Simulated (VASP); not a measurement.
# CsPbCl₃: optical spectrum of independent particles, by functional and spin-orbit coupling

CsPbCl₃, R32 (no. 155), 5 atoms in the cell.

| Functional | Spin-orbit coupling | ε at zero frequency, electronic | Refractive index at 1064 nm | Direct gap on the mesh (eV) | Time (s) |
|---|---|---|---|---|---|
| PBE | no | 4.08 | 2.07 | 2.17 | 23 |
| LDA | no | 4.41 | 2.17 | 1.95 | 20 |
| PBEsol | no | 4.25 | 2.12 | 2.04 | 21 |
| r2SCAN | no | 3.65 | 1.94 | 2.55 | 98 |
| TB-mBJ | no | 3.01 | 1.75 | 3.30 | 193 |
| SCAN | no | 3.75 | 1.98 | 2.46 | 98 |
| PBE | yes | 4.50 | – | 1.10 | 114 |
| TB-mBJ | yes | 3.15 | 1.80 | 2.11 | 1668 |

Limits: rows 1, 2, 3, 4, 5, 6: spin-orbit coupling is left out, which can matter with atoms this heavy; the pull between electron and hole is left out; ε and the spectrum are means over the tensor's diagonal, which can differ by direction here.

## Input of the first row

INCAR:
```
SYSTEM = CsPbCl3
PREC = Accurate
ENCUT = 300
ISMEAR = 0
SIGMA = 0.02
EDIFF = 1E-7
LASPH = .TRUE.
KPAR = 4
LWAVE = .TRUE.
LCHARG = .FALSE.
LOPTICS = .TRUE.
ALGO = Normal
NBANDS = 50
NEDOS = 2000
CSHIFT = 0.1
GGA = PE
```

KPOINTS:
```
k-points
0
Gamma
  6 6 6
```

POSCAR:
```
CsPbCl3
1.0
    4.0031551156      2.3112226836      3.2955554574
   -4.0031551156      2.3112226836      3.2955554574
    0.0000000000     -4.6224453672      3.2955554574
Pb Cs Cl
1 1 3
Direct
    0.0000000000      0.0000000000      0.0000000000
    0.5000000000      0.5000000000      0.5000000000
    0.9813997000      0.5000000000      0.0186003000
    0.0186003000      0.9813997000      0.5000000000
    0.5000000000      0.0186003000      0.9813997000
```

Commands:
```
cat potpaw_PBE.64/Pb_d/POTCAR potpaw_PBE.64/Cs_sv/POTCAR potpaw_PBE.64/Cl/POTCAR > POTCAR
mpirun -np 4 vasp_std > vasp.out
```

Changes of row 7 against the first:
```
- NBANDS = 50
+ NBANDS = 100
+ LSORBIT = True
+ MAGMOM = 15*0
+ GGA_COMPAT = False
- mpirun -np 4 vasp_std > vasp.out
+ mpirun -np 4 vasp_ncl > vasp.out
```

VASP 6.6.1 took 23 s on 4 cores (AMD EPYC 9R14 (Zen 4)), a shared host.
